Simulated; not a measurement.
**Quasiparticle gap of Ga6As5P (zincblende [001] superlattice)**

Aim: the quasiparticle gap of Ga6As5P (zincblende [001] superlattice), starting from PBEsol.

Method: PBEsol, then G0W0 on it, plane waves, PAW.

**1. The structure**

The cell holds 12 atoms: 6 Ga, 5 As and 1 P. Its edges and angles: a = 3.979 Å, b = 3.979 Å, c = 16.830 Å, α = 90.0°, β = 90.0°, γ = 90.0°. It derives from GaAs. Regions: GaAs, 10 atoms (5 Ga and 5 As); GaP, 2 atoms (1 Ga and 1 P). The structure's axis is c.

The structure was relaxed with PBEsol. The runs that relaxed it are not among those shown.

The logs state that the PAW files were generated under PBE.

**2. Bands along the symmetry lines**

Levels along a band path and on the mesh show where this functional puts the band edges.

This step: DFT, PBEsol, plane waves, PAW; PAW set soft_1.

input.yaml

```yaml
crystal:
  lattice:
    - [3.9792939425, 0.0, 0.0]
    - [0.0, 3.9792939425, 0.0]
    - [0.0, 0.0, 16.8298138015]
  atoms:
    - { symbol: Ga, position: [0.0, 0.0, 0.0391723872] }
    - { symbol: As, position: [0.5, 0.0, 0.1234835605] }
    - { symbol: Ga, position: [0.5, 0.5, 0.2077061762] }
    - { symbol: As, position: [0.0, 0.5, 0.2920803439] }
    - { symbol: Ga, position: [0.0, 0.0, 0.3764446862] }
    - { symbol: As, position: [0.5, 0.0, 0.460813568] }
    - { symbol: Ga, position: [0.5, 0.5, 0.5451824498] }
    - { symbol: As, position: [0.0, 0.5, 0.6295467921] }
    - { symbol: Ga, position: [0.0, 0.0, 0.7139209597] }
    - { symbol: As, position: [0.5, 0.0, 0.7981435755] }
    - { symbol: Ga, position: [0.5, 0.5, 0.8824547487] }
    - { symbol: P, position: [0.0, 0.5, 0.960813568] }
kpoints:
  mp_grid: { grid: [6, 6, 2] }
  band_path:
    path:
      - [[0.0, 0.0, 0.0], [0.0, 0.5, 0.0], [0.5, 0.5, 0.0], [0.0, 0.0, 0.0], [0.0, 0.0, 0.5], [0.0, 0.5, 0.5], [0.5, 0.5, 0.5], [0.0, 0.0, 0.5]]
      - [[0.0, 0.5, 0.0], [0.0, 0.5, 0.5]]
      - [[0.5, 0.5, 0.0], [0.5, 0.5, 0.5]]
    npoints: 10
hamiltonian:
  xc: pbesol
  pseudopotentials: { kind: paw, paw: { folder: soft_1 }, xc_functional: pbe }
scf:
  occupations: { method: fermi_dirac, width: 0.02 }
  n_extra_bands: 8
output:
  eigenvalues: true
  write_density: true
  write_potential: true
  elf: true
  volumetric_format: npy
```

Command:

```
$ dft run input.yaml --threads 2 --pin off --max-ram 73728MiB --backend cuda --events-out ev --progress --plain --runs-dir out --devices 1 --max-vram 13GiB
```

Numbers of over 12 decimals in the logs are rounded to 6 here.

The program printed:

```text
scf.n_extra_bands = 8 over 79 filled bands (N_el = 158.0): the run solves 87 bands
GPUs: using 1 of 1 available (devices: 1).
Engine: dft, x86_64-unknown-linux-gnu
Pseudopotentials: kind: paw
Pseudopotential: Ga, paw, valence charge 13, recommended cutoff 420 eV (normal), soft_1/Ga.paw
Pseudopotential: As, paw, valence charge 15, recommended cutoff 420 eV (normal), soft_1/As.paw
Pseudopotential: P, paw, valence charge 5, recommended cutoff 420 eV (normal), soft_1/P.paw
Functional definition: PBEsol
  exchange = pbesol_x
  correlation = pbesol_c
device memory: the entry about to start is reckoned to put 4.3 GiB on a device that reports 53.4 GiB free (of which the cap on the GPU budget leaves the run 13.0 GiB)
GPU FFT provider: cuFFT
GPU libraries: cuBLAS 13.8.2, cuFFT 12.4.0, cuSOLVER 12.3.4
Crystal: 12 atoms, lattice volume = 266.496 Å³
Basis set: ecut = 420 eV, 5225 PW (Γ)
Bands: 87, of which v1, the nominal top of the filled ones, is band 79 counted from 1 (78 counted from 0)
Symmetry: 8 space group operations
Space group: P-4m2 (ITA 115), of the structure as read, at distance tolerance 6.4e-5 Å
k-points: 20 of 72
Non-local potential: Ga, projectors of the file, l = 0: 2, l = 1: 2, l = 2: 3, l = 3: 1
Non-local potential: As, projectors of the file, l = 0: 2, l = 1: 2, l = 2: 3, l = 3: 1
Non-local potential: P, projectors of the file, l = 0: 2, l = 1: 2, l = 2: 1
PAW form: soft (Blöchl's): semilocal exchange-correlation on the pseudo side does not see the compensation charge
PAW frozen core: Ga, regenerated for the run's functional, and the local potential with it (the file was generated under x = pbe(κ = 0.804, μ = 0.219515), c = pbe(β = 0.066725))
PAW frozen core: As, regenerated for the run's functional, and the local potential with it (the file was generated under x = pbe(κ = 0.804, μ = 0.219515), c = pbe(β = 0.066725))
PAW frozen core: P, regenerated for the run's functional, and the local potential with it (the file was generated under x = pbe(κ = 0.804, μ = 0.219515), c = pbe(β = 0.066725))
PAW one-centre angular grid: Ga, 590 points (default); XC on 64 Gauss nodes
PAW one-centre angular grid: As, 590 points (default); XC on 64 Gauss nodes
PAW one-centre angular grid: P, 110 points (default); XC on 64 Gauss nodes
Initial density: superposition of atomic densities (chi_scale 0.1, normalization cell, long waves kept (reshape's long-wave potential 0.32 eV rms))
Initial wavefunctions: pseudopotential atomic-orbital guess
GPU buffer pool allocated for 87480 grid points (all kernels)
GPU transforms: local potential and band sums: pruned to the plane-wave sphere, on 27×27×120
Functional: x = pbesol(κ = 0.804, μ = 0.123457), c = pbesol(β = 0.046)
SCF iter   1: F=—  HF=-47269.168727 eV  |F-HF|=—  |Δ(HF+E_count)|=         —  Δρ=4.38e-2  dr2=4.00e0  ethr=3.10e-3  ⟨swp⟩=6.5  Hψ=6828  notcnv=0
preconditioner: auto → Resta (q_TF=auto, 2.501 Å⁻¹)  ε∞=4.1  [insulator: Δε(μ)=0.530 eV  Ē_g=13.401 eV  σ=0.020 eV  W_gap=1.00  n_scr=84 (ndim 8)  ℏωp=23.6 eV  f_vac=0.000  D(μ)=0.00/eV (n_scr^D=0)  ε∞_Penn≈4.1]
SCF iter   2: F=—  HF=-47268.574055 eV  |F-HF|=—  |Δ(HF+E_count)|=   5.95e-1  Δρ=2.42e-2  dr2=1.06e0  ethr=2.53e-3  ⟨swp⟩=2.1  Hψ=2229  notcnv=0  defer=53
SCF iter   3: F=—  HF=-47268.369217 eV  |F-HF|=—  |Δ(HF+E_count)|=   2.05e-1  Δρ=5.99e-3  dr2=4.95e-1  ethr=6.72e-4  ⟨swp⟩=3.2  Hψ=2472  notcnv=0  defer=52
SCF iter   4: F=—  HF=-47268.308253 eV  |F-HF|=—  |Δ(HF+E_count)|=   6.10e-2  Δρ=1.98e-3  dr2=1.39e-2  ethr=3.14e-4  ⟨swp⟩=2.8  Hψ=2292  notcnv=0  defer=53
SCF iter   5: F=—  HF=-47268.313708 eV  |F-HF|=—  |Δ(HF+E_count)|=   5.45e-3  Δρ=9.20e-4  dr2=2.67e-3  ethr=8.79e-6  ⟨swp⟩=2.2  Hψ=3175  notcnv=0  defer=57
SCF iter   6: F=—  HF=-47268.313950 eV  |F-HF|=—  |Δ(HF+E_count)|=   2.42e-4  Δρ=3.79e-4  dr2=3.17e-4  ethr=1.69e-6  ⟨swp⟩=2.0  Hψ=3333  notcnv=0  defer=57
SCF iter   7: F=—  HF=-47268.313535 eV  |F-HF|=—  |Δ(HF+E_count)|=   4.15e-4  Δρ=9.75e-5  dr2=2.14e-5  ethr=2.01e-7  ⟨swp⟩=2.0  Hψ=2763  notcnv=0  defer=57
SCF iter   8: F=—  HF=-47268.314173 eV  |F-HF|=—  |Δ(HF+E_count)|=   6.38e-4  Δρ=4.11e-5  dr2=3.08e-6  ethr=1.35e-8  ⟨swp⟩=2.0  Hψ=3269  notcnv=0  defer=57
SCF iter   9: F=—  HF=-47268.314179 eV  |F-HF|=—  |Δ(HF+E_count)|=   5.67e-6  Δρ=1.40e-5  dr2=3.78e-7  ethr=1.95e-9  ⟨swp⟩=2.0  Hψ=3263  notcnv=0  defer=57
SCF iter  10: F=-47268.314179 eV  HF=-47268.314179 eV  |F-HF|=3.09e-9  |Δ(HF+E_count)|=   3.94e-7  Δρ=2.93e-6  dr2=2.75e-8  ethr=6.33e-11  ⟨swp⟩=9.9  Hψ=6927  notcnv=0
SCF 1 converged in 10 iterations: F = -47268.314179 eV  dr2 = 2.75e-8
  greatest PAW one-centre occupation: 0.999 electrons in one spin orbital (limit 2), on the As atom at site 5 (counted from 0), in its partial waves of l = 2
device memory: the entry about to start is reckoned to put 3.6 GiB on a device that reports 55.5 GiB free (of which the cap on the GPU budget leaves the run 13.0 GiB)
NSCF: frozen V_eff on 93 k-points
SCF converged after 10 iterations
Free energy (F): -47268.314179 eV
Harris-Foulkes:  -47268.314179 eV  (|F-HF|=3.09e-9)
Internal energy: -47268.314179 eV  (E = F + TS)
E sigma→0 (E₀):  -47268.314179 eV
Fermi energy:    7.998207 eV
--- Per-component energies (eV) ---
  E_band       = -1681.194563
  E_kinetic    = 1229.958185
  E_local      = -20862.011450  (includes V_loc(G=0)·N_el)
  E_nonlocal   = -2479.605938
  E_hartree    = 12107.130379
  E_xc         = -799.576502
  E_vxc        = -766.779858  (∫ρ·V_xc dr)
  E_paw        = -22111.615030  (= ΣΔE_a)
  E_vpaw       = -3017.004150  (= ΣTr[D̂ρ^β])
  E_aug_tail   = -0.001287  (compensation charges beyond the density's cutoff)
  E_ewald      = -14362.648658
  E_core_change = 10.056122  (= ΣΔE_core)
  E_smearing   = -0.000000  (= −TS)
  E_closure    = 0.000000  (closes the sum)
  Σ components = -47268.314179   (vs F -47268.314179, Δ=0.00e0)
--- Band table (eV; the first three rows and the last of 20) ---
  k-point 0: bands = [... 75 lower, 6.7160, 7.6676, 7.6759, 7.6759, 8.3008, 8.9688, 9.0037, 9.2195, ... 4 higher]
  k-point 1: bands = [... 75 lower, 7.2716, 7.2716, 7.4021, 7.4021, 8.9004, 8.9717, 9.3721, 9.4652, ... 4 higher]
  k-point 2: bands = [... 75 lower, 6.7732, 6.8078, 6.9804, 7.5628, 9.2518, 9.6077, 9.6766, 9.8194, ... 4 higher]
  k-point 19: bands = [... 75 lower, 4.7473, 4.7651, 4.7977, 4.8224, 9.4448, 9.5716, 9.5929, 9.7321, ... 4 higher]
```

Wall time 9.2 s (1 × NVIDIA H100 80GB HBM3 (shared by 6 runs) with 2 threads of AMD EPYC 7R13 (Zen 3), shared host); peak memory 1.1 GiB; 7.2 s of CPU time.

This step gave:

```yaml
filled_bands: 79
gap: 0.6249 eV
valence_top_at: Γ
conduction_bottom_at: Γ
least_direct_gap: 0.6249 eV
```

Over mesh and path the gap is 0.625 eV, direct, at k = Γ.

Electronic bands along the path, in eV, zero at the top of the highest nominally filled band:

```
    point  band 76  band 77  band 78  band 79  band 80  band 81  band 82  band 83
        Γ    -0.96    -0.01     0.00     0.00     0.62     1.29     1.33     1.54
  halfway    -0.86    -0.85    -0.81    -0.27     1.53     1.59     1.85     2.22
        X    -1.13    -1.10    -1.09    -1.09     1.58     1.65     1.65     1.67
  halfway    -2.00    -1.98    -1.97    -1.94     2.27     2.35     2.41     2.44
        M    -2.73    -2.69    -2.69    -2.66     1.29     1.45     1.60     1.60
  halfway    -1.71    -1.69    -1.19    -1.16     1.93     2.92     2.93     3.10
        Γ    -0.96    -0.01     0.00     0.00     0.62     1.29     1.33     1.54
  halfway    -0.67    -0.51    -0.09    -0.09     1.11     1.26     1.32     1.62
        Z    -0.40    -0.40    -0.27    -0.27     1.22     1.30     1.70     1.79
  halfway    -0.89    -0.87    -0.54    -0.40     1.67     1.71     1.93     2.08
        R    -1.13    -1.13    -1.09    -1.07     1.01     1.01     2.28     2.50
  halfway    -2.19    -2.17    -1.96    -1.96     2.06     2.14     2.19     2.25
        A    -2.93    -2.91    -2.88    -2.85     1.77     1.90     1.92     2.06
  halfway    -1.50    -1.49    -1.25    -1.20     2.51     2.52     2.71     2.74
        Z    -0.40    -0.40    -0.27    -0.27     1.22     1.30     1.70     1.79
jump to X    -1.13    -1.10    -1.09    -1.09     1.58     1.65     1.65     1.67
  halfway    -1.13    -1.11    -1.09    -1.08     1.20     1.21     2.04     2.14
        R    -1.13    -1.13    -1.09    -1.07     1.01     1.01     2.28     2.50
jump to M    -2.73    -2.69    -2.69    -2.66     1.29     1.45     1.60     1.60
  halfway    -2.78    -2.76    -2.76    -2.72     1.43     1.59     1.75     1.75
        A    -2.93    -2.91    -2.88    -2.85     1.77     1.90     1.92     2.06
```

ELF in the ca plane at fractional y = 0.500, with atoms of Ga and As and P within 0.2 Å of it. It is the smooth field of the valence electrons, not physical close to the nuclei.

Values, 6 rows by 16 columns, each cell a mean:
```
0.58 0.06 0.07 0.52 0.43 0.53 0.17 0.03 0.29 0.59 0.41 0.38 0.03 0.13 0.71 0.44
0.27 0.04 0.20 0.33 0.65 0.41 0.06 0.13 0.26 0.57 0.55 0.16 0.06 0.22 0.43 0.70
0.04 0.07 0.23 0.07 0.31 0.10 0.03 0.20 0.11 0.22 0.21 0.03 0.12 0.20 0.11 0.27
0.08 0.06 0.24 0.12 0.40 0.17 0.03 0.19 0.15 0.29 0.31 0.05 0.10 0.21 0.16 0.38
0.38 0.04 0.16 0.42 0.67 0.49 0.08 0.09 0.29 0.65 0.58 0.23 0.04 0.20 0.56 0.75
0.62 0.07 0.05 0.51 0.31 0.50 0.20 0.02 0.28 0.51 0.32 0.42 0.03 0.11 0.69 0.25
```
Columns run along c (16.8 Å), rows up along a (4.0 Å). Atoms in or near the plane, at fractional coordinates: Ga at (0.21, 0.50), As at (0.29, 0.00), Ga at (0.55, 0.50), As at (0.63, 0.00), Ga at (0.88, 0.50), P at (0.96, 0.00).

Electrostatic potential energy in the ca plane at fractional y = 0.500, with atoms of Ga and As and P within 0.2 Å of it. With pseudopotentials it is smooth inside the atoms' cores, unlike the true potential.

Values in eV, 6 rows by 16 columns, each cell a mean:
```
  4  11  11   6   4   0  11  11   9   0   3   8  11  10   2 -12
 10  11   7   2   1   7  11  10   3   1   3  11  11   5   2   3
 12  11   5  29   5  11  12   7  22  10  10  12  11   9  23   7
 11  11   4  19   5  11  12   8  15   7  10  12  11   6  15   7
  9  11   9   3  -3   4  11  11   4   0  -1  10  11   7   2  -3
  2  11  11   6  13   1  11  11  10   2  11   7  11  11   0 -13
```
Columns run along c (16.8 Å; values clipped at the 3rd and 97th percentile), rows up along a (4.0 Å). Atoms in or near the plane, at fractional coordinates: Ga at (0.21, 0.50), As at (0.29, 0.00), Ga at (0.55, 0.50), As at (0.63, 0.00), Ga at (0.88, 0.50), P at (0.96, 0.00).

(Continued in part 2 of 3.)

[Paths, hosts, dates, memory and timing lines, banners, echoed tables and standing remarks are left out of the program output.]

[Logs are printed without paths, hosts, clocks, repeated set-up lines and the standing remarks that a program may print on its own settings, such as how far it seeks lower states.]

[Runs of the session that timed out or met a known fault of the program may be left out.]

[Cells called generated may have been cut or substituted from an entry of the Crystallography Open Database or the Materials Project.]

[Hosts, paths, dates, database ids (printed as entryN), source tags and the programs' standing remarks are cut or masked in the printed files.]

[Where an RPA ε∞ is given, it is that of the G0W0 mesh and is not shown converged in it. Names of k-points follow the symmetry that the program found, which can be lower than the space group named. Band edges on a path are those of the sampled points; other points can move an edge, and change direct to indirect where valleys lie close.]

[Hybrid gaps are those of their k-mesh and are not shown converged in it.]
